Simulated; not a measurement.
Vibrational response of Al₆Ni₅Pd

Level of theory: DFT PBE, scalar-relativistic, plane waves, PAW. Plane waves to 420 eV; Γ-centred k mesh 12×12×2; Fermi-Dirac smearing of 0.15 eV. No spin polarisation. Phonons by linear response, acoustic sum rule imposed.

Equilibrium structure at this level:
```
CELL_PARAMETERS angstrom
2.91318 0.00000 0.00000
0.00000 2.91318 0.00000
0.00000 0.00000 17.72701
ATOMIC_POSITIONS crystal
Al 0.00000 0.00000 0.75700
Al 0.00000 0.00000 0.91912
Al 0.00000 0.00000 0.08088
Al 0.00000 0.00000 0.24300
Al 0.00000 0.00000 0.40496
Al 0.00000 0.00000 0.59504
Ni 0.50000 0.50000 0.83834
Ni 0.50000 0.50000 0.00000
Ni 0.50000 0.50000 0.16166
Ni 0.50000 0.50000 0.32399
Ni 0.50000 0.50000 0.67601
Pd 0.50000 0.50000 0.50000
```

The structure comes from a generated guess, relaxed at this level; another structure or a mixture of phases may lie lower. In a metal, frequencies depend on the k mesh and the smearing, soft modes most.

Optical modes at Γ:
```csv
frequency (cm⁻¹),degeneracy
70,2
77,2
93,1
100,1
116,2
136,2
144,1
156,2
167,1
195,1
245,2
247,2
263,2
271,2
275,1
278,2
284,2
296,1
297,1
328,1
338,1
356,1
```

All 33 optical modes at Γ are real: no displacement of atoms at fixed cell lowers the energy to second order. Strains and modes at other wave vectors aren't tested by this run.

The PBE phonon run behind this needed 17 min on 4 threads of Intel Xeon at 2.5 GHz (Skylake/Cascade Lake), with a peak memory of 3.6 GiB. Command: `dft run input.yaml --threads 4 --pin off --max-ram 8192MiB --backend cpu --events-out ev --progress --plain --runs-dir out`. The host was shared with other jobs. The program was a development build.
